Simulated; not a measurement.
# YRu2Ge2 (I4/mmm): the equilibrium volume

At what volume is YRu2Ge2 (I4/mmm) free of pressure? This structure was made by substitution into a known type, so it needn't be the compound's stable form.

Method: DFT PBE, scalar-relativistic, plane waves, PAW.

1 further run of the same task is left out (it didn't finish).

## (1) The structure to begin with

The structure is tetragonal, space group I4/mmm (No. 139). Conventional cell: a = 4.267 Å, b = 4.267 Å, c = 10.034 Å, α = 90.00°, β = 90.00°, γ = 90.00°. Around Y (site symmetry 4/mmm) lie 10 Ge at 3.29 to 3.71 Å and 8 Ru at 3.29 Å. Ru (site symmetry -4m2) is surrounded by 4 Ge at 2.45 Å. Ge (site symmetry 4mm) is surrounded by 4 Ru at 2.45 Å and 1 Ge at 2.62 Å.

As a file:

```
Y Ru Ge
1.0
    -2.13354    2.13354    5.01721
     2.13354   -2.13354    5.01721
     2.13354    2.13354   -5.01721
Y Ru Ge
1 2 2
Direct
  0.00000 0.00000 0.00000
  0.75000 0.25000 0.50000
  0.25000 0.75000 0.50000
  0.36958 0.36958 0.00000
  0.63042 0.63042 0.00000
```

## (2) The first run (PBE, 6×6×6 mesh)

input.yaml reads:

```yaml
crystal:
  lattice:
    - [-2.1335407675, 2.1335407675, 5.0172141488]
    - [2.1335407675, -2.1335407675, 5.0172141488]
    - [2.1335407675, 2.1335407675, -5.0172141488]
  atoms:
    - { symbol: "Y", position: [0.0, 0.0, 0.0] }
    - { symbol: Ru, position: [0.75, 0.25, 0.5] }
    - { symbol: Ru, position: [0.25, 0.75, 0.5] }
    - { symbol: Ge, position: [0.3695794799, 0.3695794799, 0.0] }
    - { symbol: Ge, position: [0.6304205201, 0.6304205201, 0.0] }
basis:
  ecutwfc: 420
kpoints:
  mp_grid: { grid: [6, 6, 6] }
hamiltonian:
  xc: pbe
scf:
  occupations: { method: gaussian, width: 0.1 }
output:
  forces: true
  stress: true
  eigenvalues: true
```

Command:

```bash
$ dft run input.yaml --threads 8 --pin off --max-ram 14336MiB --backend cpu --events-out ev --progress --plain --runs-dir out
```

The runs that follow: Full relaxation.

**Question.** What will these runs give? Wanted: volume; pressure; conventional cell; gap on the mesh.

As calculated:

| quantity | value |
| --- | --- |
| volume | 17.972 Å³/atom |
| pressure | -0.04 GPa |
| conventional cell | a = 4.263 Å, b = 4.263 Å, c = 9.889 Å, α = 90.00°, β = 90.00°, γ = 90.00° |
| gap on the mesh | none (metal) |

In words: From the first run shown, the volume went from 18.27 to 17.97 Å³/atom (-1.6 %) in 2 runs, where the pressure is zero within 0.04 GPa.

Wall times with 5 atoms in the input: PBE single point, 1.2 s; PBE cell relaxation, 14 s. They ran on 8 threads of Arm Neoverse V2. The times give a sense of scale, and aren't a controlled comparison. The hosts were shared, so the times are rough. The program was a development build.
